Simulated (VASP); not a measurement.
A run of VASP 6.6.1 is set up as follows.

File INCAR:

```
PREC = Accurate
ENCUT = 520
EDIFF = 1E-7
ISMEAR = 1
SIGMA = 0.1
LREAL = False
LASPH = True
NELM = 80
ALGO = Fast
ISIF = 2
LWAVE = False
LCHARG = True
LDIPOL = True
IDIPOL = 3
DIPOL = 0.5 0.5 0.500
GGA = PE
LVHAR = True
LVACPOTAV = True
KPAR = 2
```

Contents of KPOINTS:

```
regular mesh
0
Gamma
  14 14 1
```

The input POSCAR:

```
Ir                                      
1.0
    2.7193470000      0.0000000000      0.0000000000
   -1.3596735000      2.3550235400      0.0000000000
    0.0000000000      0.0000000000     32.5142012800
  Ir            
     6
Direct
     0.6666669999999968    0.3333330000000032    0.3288830841876630
     0.3333340000000007    0.6666659999999993    0.3965999231537896
     0.0000000000000000    0.0000000000000000    0.4653958692228510
     0.6666669999999968    0.3333330000000032    0.5346072407771432
     0.3333340000000007    0.6666659999999993    0.6034000768462104
     0.0000000000000000    0.0000000000000000    0.6711169158123370
```

Potentials or basis: VASP PAW PBE potentials, release 64 (Ir).

Run with:

```bash
$ cat potpaw_PBE.64/Ir/POTCAR > POTCAR
$ mpirun -np 2 vasp_std > vasp.out
```

Task: What does it give for the work function of the upper face?

Result: 5.49 eV.

Task: Estimate the work function of the lower face.

Result: 5.51 eV.

Task: What does it give for the largest force?

Result: 0.009 eV/Å.

Forces on the atoms (eV/Å):
```
Ir   0.000  0.000  0.000
Ir   0.000  0.000  0.005
Ir   0.000  0.000  0.009
Ir   0.000  0.000 -0.009
Ir   0.000  0.000 -0.005
Ir   0.000  0.000  0.000
```

Caveat: the bands computed are all filled at some k points, so no gap is given. Spin-orbit coupling is left out, which matters for the levels of Ir.

Time and hardware: the VASP run behind this needed 3.9 min on 2 MPI ranks of Intel Xeon Platinum 8488C (Sapphire Rapids). The host was shared with other jobs, which can slow a run.
